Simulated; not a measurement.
## Phases of MnSi at 280 GPa

Structure types of MnSi are relaxed in primitive cells with their symmetry kept at 280 GPa on PAW files, and LAPW takes those cells. The enthalpy is E + pV at zero temperature, without zero-point motion. Only the types listed were tried, and differences under about 5 meV/atom are mesh noise. The real phase may be another.

Level of theory: DFT with r²SCAN, scalar-relativistic, in the program; Fermi–Dirac smearing of 0.05 eV, spin-polarised from start moments Mn1 3 μB. LAPW: all electrons, basis error target 0.5 meV/atom; PAW: frozen-core files, cutoff 500 eV.

k meshes: rocksalt 18×18×18, CsCl 18×18×18, zincblende 15×15×15.

Antiferromagnetic order, which Cr and Mn prefer near zero pressure, wasn't tried. The magnetic state is the one reached from the start moments; other orders weren't searched. The PAW files were made under PBE.

Order the types by LAPW enthalpy, lowest first.
A. CsCl
B. rocksalt
C. zincblende

A (0 meV/atom), B (2328 meV/atom), C (6448 meV/atom).

| start type | ends as | a, b, c (Å) | V (Å³/atom) | H − H(lowest), LAPW (meV/atom) | same, PAW | moment (μB/atom) |
| --- | --- | --- | --- | --- | --- | --- |
| rocksalt | rocksalt, Fm-3m | 3.887, 3.887, 3.887 | 7.34 | 2327.8 | 2329.5 | 0.41 |
| CsCl | CsCl, Pm-3m | 2.396, 2.396, 2.396 | 6.88 | 0.0 | 0.0 | 0.00 |
| zincblende | zincblende, F-43m | 4.072, 4.072, 4.072 | 8.44 | 6447.7 | 6451.2 | 0.46 |

Time and hardware: 6 timed runs behind this (inputs of 2 atoms) needed 77 s to 2.9 min of wall time each (median 2.1 min), on 2 threads of Arm Neoverse N1. Launch command: `dft run input.yaml --threads 2 --pin off --max-ram 7168MiB --backend cpu --events-out ev --progress --plain --runs-dir out`. The hosts were shared with other jobs. The program was a development build.
